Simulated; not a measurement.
The calculation used DFT PBE, scalar-relativistic, plane waves, PAW. Settings: cutoff 420 eV, Γ-centred meshes spaced at most about 0.3 Å⁻¹, and about 0.25 Å⁻¹ or finer for metals (2π included), Gaussian smearing. No spin polarisation.

Temperature and zero-point effects are left out.

Problem. Order these relaxed structures of Os₄C by energy, lowest first, with the energy over the lowest of them.
1.

```
CELL_PARAMETERS angstrom
3.94210 0.00000 0.00000
0.00000 3.94210 0.00000
0.00000 0.00000 4.22911
ATOMIC_POSITIONS crystal
Os 0.50000 0.00000 0.95858
Os 0.50000 0.50000 0.53649
Os 0.00000 0.50000 0.95858
Os 0.00000 0.00000 0.46355
C 0.50000 0.50000 0.08343
```

2.

```
CELL_PARAMETERS angstrom
-2.60273 2.60273 2.60273
2.60273 -2.60273 2.60273
2.60273 2.60273 -2.60273
ATOMIC_POSITIONS crystal
Os 0.50000 0.50000 0.50000
Os 0.00000 0.00000 0.50000
Os 0.00000 0.50000 0.00000
Os 0.50000 0.00000 0.00000
C 0.00000 0.00000 0.00000
```

3.

```
CELL_PARAMETERS angstrom
4.02778 0.00000 0.00000
0.00000 4.02778 0.00000
0.00000 0.00000 4.02778
ATOMIC_POSITIONS crystal
Os 0.50000 0.00000 0.00000
Os 0.00000 0.50000 0.00000
Os 0.00000 0.00000 0.50000
Os 0.50000 0.50000 0.50000
C 0.00000 0.00000 0.00000
```

Solution. 1 (0 meV/atom), 3 (53 meV/atom), 2 (754 meV/atom). Forms: cell 1 P4mm; cell 3 Pm-3m; cell 2 Im-3m. Counting Os atoms around C (those within 1.25 times the shortest such distance or 1.15 times the sum of covalent radii; a plus sign parts nearer from farther groups): cell 1 has C 5+1; cell 3 has C 6; cell 2 has C 8. Origin: cell 1, invented, then shaken at random and relaxed again; cell 2 and cell 3, invented. Shaken at random and relaxed again, cell 3 falls into cell 1, 53 meV/atom lower, so it is a saddle point or a shallow minimum. Even the lowest of the cells shown lies +0.63 eV/atom against the elements.

These runs have no spin–orbit coupling, which can matter for Os. Cells without such a test can be saddle points. Some candidate types were left out of the draw beforehand, so a known form may be missing.
